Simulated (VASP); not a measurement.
Here is a VASP 6.6.1 calculation.

INCAR

```
ALGO     = Normal         # electronic algorithm
DIPOL    = 0.5 0.5 0.500
EDIFF    = 1E-7           # SCF threshold, eV
ENCUT    = 520            # plane-wave cutoff, eV
GGA      = PE             # functional
IDIPOL   = 3            
ISIF     = 2              # what is computed and relaxed
ISMEAR   = 0              # smearing method
IVDW     = 12             # dispersion correction
LASPH    = T              # aspherical terms in the spheres
LCHARG   = F              # write CHGCAR
LDIPOL   = T            
LREAL    = F              # projectors in reciprocal space
LWAVE    = F              # write WAVECAR
NBANDS   = 11             # bands
NELM     = 100            # most SCF steps
PREC     = Accurate       # precision mode
SIGMA    = 0.1            # smearing width, eV
```

File KPOINTS:

```
k-points
0
Gamma
  9 9 1
```

The input POSCAR:

```
BN
1.0
    2.5081781932      0.0000000000      0.0000000000
   -1.2540890966      2.1721460325      0.0000000000
    0.0000000000      0.0000000000     28.0000000000
B N
1 1
Direct
    0.3333333333      0.6666666667      0.5000000145
    0.6666666667      0.3333333333      0.4999999855
```

Potentials or basis: VASP PAW PBE potentials, release 64 (B, N).

The run is started by

```console
$ cat potpaw_PBE.64/B/POTCAR potpaw_PBE.64/N/POTCAR > POTCAR
$ mpirun -np 1 vasp_std > vasp.out
```

**Question.** What does it give for the dispersion energy per atom?

**Answer.** -0.077 eV.

**Question.** What does it give for the band gap on the k mesh?

**Answer.** 4.67 eV, direct.

The PBE+D3(BJ) single point behind this (2 atoms in its input) took 41 s of wall time on one MPI rank of Intel Xeon Platinum 8259CL (Skylake/Cascade Lake). The host was shared with other jobs.
